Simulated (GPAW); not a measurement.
Crystal: MnSe.

```
Mn Se
1.0
     3.36745    3.36745    0.00000
    -3.36745    3.36745    0.00000
     0.00000    0.00000    3.36745
Mn Se
2 2
Direct
  0.00000 0.00000 0.00000
  0.50000 0.50000 0.00000
  0.50000 0.00000 0.50000
  0.00000 0.50000 0.50000
```

The cell comes from a database or a generator and needn't be the stable form of this composition.

The cell isn't the ideal one: the cell as VASP's run set it.

Base run:

- Program: GPAW 26.7.0
- Functional: PBE
- Potentials or basis: GPAW PAW data sets (gpaw-data 1.2.1)
- Cutoff: 600 eV
- Basis: pw
- k mesh: 4 × 4 × 6
- Occupations: gaussian, width 0.05 eV
- Spin: collinear spin, antiferromagnetic start
- Starting moments: [4.0, -4.0, 0.0, 0.0] μB
- Hubbard terms: Mn d U = 7 eV

Its results: band gap on the k mesh none (metal or under the smearing width); pressure 6.6 GPa; net moment 0.00 μB per cell; site moments Mn +4.61, -4.61; Se -0.00 μB.

**Question.** The run is repeated on the same cell with these changes: hubbard terms from Mn d U = 7 eV to Mn d U = 3 eV. What comes out?

**Answer.** Band gap on the k mesh none (metal or under the smearing width); pressure 2.2 GPa; net moment 0.00 μB per cell; site moments Mn +4.41, -4.41; Se -0.00 μB.

Time and hardware: of two timed runs behind this (PBE+U single point; inputs of 4 atoms), the shorter took 38 s of wall time and the longer 39 s, on one thread of AMD EPYC 9R45 (Zen 5). The hosts were shared with other jobs, which can slow a run.
